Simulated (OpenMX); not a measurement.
GaF in OpenMX: the effect of dispersion

Crystal: GaF.

```xyz
2
Lattice="0.0000 2.5770 2.5770 2.5770 0.0000 2.5770 2.5770 2.5770 0.0000" Properties=species:S:1:pos:R:3 pbc="T T T"
Ga    1.2885    1.2885    1.2885
F     0.0000    0.0000    0.0000
```

The cell was built by a generator and needn't be a form met in nature.

Alike in all runs:

- Program: OpenMX 3.8.5
- Task: single point
- Functional: PBE
- Potentials or basis: OpenMX 2013 PBE set, Ga7.0-s3p2d2, F6.0-s2p2d1, grid cutoff 500 Ry
- k mesh: 7 × 7 × 7
- Occupations: fermi-dirac, width 0.05 eV
- Spin: no spin polarisation

| dispersion | pressure (GPa) |
| --- | --- |
| none | ? |
| D3 | 15.5 |
| D3(BJ) | 15.1 |
| D4 | 14.6 |

Task: What does the run with dispersion none give?

Result: Pressure 16.4 GPa.

Caveats: the basis of atomic orbitals isn't converged, which shifts pressures, moduli and gaps.

Time and hardware: 4 timed runs behind this (inputs of 2 atoms) took 54 to 57 s of wall time each, on one thread of AMD EPYC 9R45 (Zen 5). The hosts were shared with other jobs, which can slow a run.
